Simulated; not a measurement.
# LuAu (CsCl type): equation of state

An exercise on one series of results from a longer session: the logs are not shown, and one member is left open.

Program: an electronic-structure code. Level of theory: DFT r²SCAN, scalar-relativistic, plane waves, PAW. These are calculated values, not measurements.

1 further run of the same task is left out (it didn't finish).

## Starting point

Symmetry: Pm-3m, No. 221, cubic system. Conventional cell: a = 3.505 Å, b = 3.505 Å, c = 3.505 Å, α = 90.00°, β = 90.00°, γ = 90.00°. Lu (site symmetry m-3m) has 8 Au at 3.04 Å as nearest neighbours. Au (site symmetry m-3m) has 8 Lu at 3.04 Å as nearest neighbours.

Coordinates:

```xyz
2
Lattice="3.5053 0.0000 0.0000 0.0000 3.5053 0.0000 0.0000 0.0000 3.5053" Properties=species:S:1:pos:R:3 pbc="T T T"
Lu    0.0000    0.0000    0.0000
Au    1.7527    1.7527    1.7527
```

This cell comes from an earlier session at r²SCAN: 21.536 Å³/atom at 0.00 GPa, on a 10×10×10 mesh.

Volume factors to run: 0.980, 1.020, 0.960, 1.040, 1.070.

The first run:

The input, input.yaml:

```yaml
crystal:
  lattice:
    - [3.4818061396, 0.0, 0.0]
    - [0.0, 3.4818061396, 0.0]
    - [0.0, 0.0, 3.4818061396]
  atoms:
    - { symbol: Lu, position: [0.0, 0.0, 0.0] }
    - { symbol: Au, position: [0.5, 0.5, 0.5] }
basis:
  ecutwfc: 500
  ecutrho_ratio: 4
kpoints:
  mp_grid: { grid: [10, 10, 10] }
hamiltonian:
  xc: r2scan
scf:
  occupations: { method: gaussian, width: 0.05 }
output:
  forces: true
  stress: true
  eigenvalues: true
```

Run with:

```console
dft run input.yaml --threads 2 --pin off --max-ram 2662MiB --backend cpu --events-out ev --progress --plain --runs-dir out
```

Among the steps run: Volume × 0.980; Scaling the volume by 1.020; Scaling the volume by 0.960; At 1.040 of the relaxed volume; At 1.070 of the relaxed volume.

One of the session's tables, all rows but one given; the rest of the session is left out.

It belongs to the step «Energy and pressure against volume». 

| volume (Å³/atom) | energy (meV/atom) | pressure (GPa) |
| --- | --- | --- |
| 20.674 | 12.19 | 4.72 |
| 21.105 | ? | ? |
| 21.536 | 0.00 | 0.00 |
| 21.966 | 2.69 | -2.00 |
| 22.397 | 10.48 | -3.79 |
| 23.043 | 30.59 | -6.13 |

Q: Estimate the row for volume (Å³/atom) = 21.105 from the others.

Worked estimate for «energy (meV/atom)». A straight line through the neighbours (20.674, 12.19) and (21.536, 0.00) gives 12.19 + (0.00 − 12.19) × (21.105 − 20.674) / (21.536 − 20.674) = 6.10; a parabola fitted to 3 rows on both sides gives 3.16.

As computed: energy (meV/atom): 2.95; pressure (GPa): 2.23. In «energy (meV/atom)» the line misses by +3.15 and the parabola by +0.21.

Run times: 6 of the runs behind this (r2SCAN single point; inputs of 2 atoms) took 4.1 to 18 s of wall time each (median 4.8 s), on 2 threads of Arm Neoverse V2. The hosts were shared, and the program was a development build.
